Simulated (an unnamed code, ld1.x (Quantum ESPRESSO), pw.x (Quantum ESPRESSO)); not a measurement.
## From atom to crystal: PAW potential for Cu (Z = 29)

ld1.x (Quantum ESPRESSO) 7.5 input, shortened:

```
&input
   title='Cu', zed=29., rel=1, dft='PW', iswitch=3,
   config='[Ar] 3d10 4s1 4p0'
 /
 &inputp
   pseudotype=3, lpaw=.true., tm=.true., lloc=-2, rcloc=1.25,
   nlcc=.true., new_core_ps=.true., rcore=1.50,
   which_augfun='BESSEL', rmatch_augfun=1.40
 /
6
4S  1  0   1.00   0.00  1.65  2.20  0.0
4S  1  0   0.00   5.00  1.65  2.20  0.0
4P  2  1   0.00   0.00  2.10  2.70  0.0
4P  2  1   0.00   2.15  2.10  2.70  0.0
3D  3  2  10.00   0.00  1.40  1.50  0.0
3D  3  2   0.00   1.95  1.40  1.50  0.0
 &test
   configts(1)='3d10 4s1 4p0'
 /
```

Crystal test: bcc Cu in pw.x 7.5, no spin, 16³ k-points, Fermi–Dirac smearing 0.01 Ry, cutoffs 100/800 Ry. The reference is all-electron LAPW (unnamed code) with the same functional, mesh and smearing; V0 and B0 come from Birch–Murnaghan fits to the pressures at five volumes. Errors are pseudo minus all-electron; Δ is the rms difference of the E(V) curves that follow from these fits, minima aligned, over ±6 % about the mean V0. Mesh and smearing are coarse, so the numbers serve the comparison and aren't converged zero-temperature values; the lattice is a test structure that the element need not adopt.

```json
{"V (Å³/atom)": "10.393", "P all-electron (GPa)": "10.69", "P pseudo (GPa)": "9.51"}
{"V (Å³/atom)": "10.666", "P all-electron (GPa)": "4.87", "P pseudo (GPa)": "3.77"}
{"V (Å³/atom)": "10.940", "P all-electron (GPa)": "-0.14", "P pseudo (GPa)": "-1.18"}
{"V (Å³/atom)": "11.213", "P all-electron (GPa)": "-4.45", "P pseudo (GPa)": "-5.37"}
{"V (Å³/atom)": "11.487", "P all-electron (GPa)": "-8.15", "P pseudo (GPa)": "-9.01"}
```

All-electron: a0 = 2.796 Å (V0 = 10.93 Å³/atom), B0 = 186.3 GPa.

Pseudopotential: mean pressure error (GPa): -1.02; a0 (Å): 2.791; a0 error (%): -0.18; B0 error (%): +1.1; Δ (meV/atom): 2.5. The largest radius (2.70 bohr) exceeds half the bond length (2.29 bohr), so the spheres overlap, which is one possible source of error among others. Atomic configuration tests: 1 of 9 tests not solved or not reliable.

Question: At the middle volume, how do free energy and pressure move when the wave cutoff is lowered (ecutrho held at 800 Ry)?

Answer:

```json
{"cutoff (Ry)": "45", "shift of F (meV/atom)": "+296.2", "shift of P (GPa)": "-20.08"}
{"cutoff (Ry)": "60", "shift of F (meV/atom)": "+55.1", "shift of P (GPa)": "-1.26"}
{"cutoff (Ry)": "80", "shift of F (meV/atom)": "+3.5", "shift of P (GPa)": "-0.20"}
```

The run at the middle volume (145 k-points, 14 iterations) took about 44 s on one core of a shared host (Neoverse-V2, 96 threads, 742 GiB, load 26).
